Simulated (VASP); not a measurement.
Set up this calculation in VASP 6.6.1, as the native input.

| Quantity | Value |
| --- | --- |
| Task | electrostatic potential |
| Functional | PBE |
| Potentials or basis | VASP PAW PBE potentials, release 64 (Cr_pv) |
| Cutoff | 520 eV |
| k mesh | 20 × 20 × 20 |
| Occupations | methfessel-paxton, width 0.1 eV |
| Spin | no spin polarisation |
| Further INCAR settings | ALGO = Fast; EDIFF = 1e-07 |

The structure of Cr lies in POSCAR:

```
Cr                                      
1.0
   -1.4229439011      1.4229439011      1.4229439011
    1.4229439011     -1.4229439011      1.4229439011
    1.4229439011      1.4229439011     -1.4229439011
  Cr            
     1
Direct
     0.0000000000000000    0.0000000000000000    0.0000000000000000
```

The cell was built by a generator and needn't be a form met in nature.

These files were run (other wordings do the same):

INCAR

```
ALGO = Fast ; EDIFF = 1E-7
ENCUT = 520 ; GGA = PE
ISIF = 2 ; ISMEAR = 1
LASPH = T ; LCHARG = T
LREAL = F ; LVHAR = T
LWAVE = F ; NELM = 150
PREC = Accurate ; SIGMA = 0.1
```

KPOINTS

```
k-points
0
Gamma
  20 20 20
```

Potentials or basis: VASP PAW PBE potentials, release 64 (Cr_pv).

The run is started by

```bash
$ cat potpaw_PBE.64/Cr_pv/POTCAR > POTCAR
$ mpirun -np 1 vasp_std > vasp.out
```

It gave:

* Pressure: 0.0 GPa
* Band gap on the k mesh: none (metal or under the smearing width)

Caveat: the run has no spin polarisation.

Run time: 12 s on 1 thread of Intel(R) Xeon(R) 6975P-C (Granite Rapids), on a shared host, peak memory 0.14 GiB.
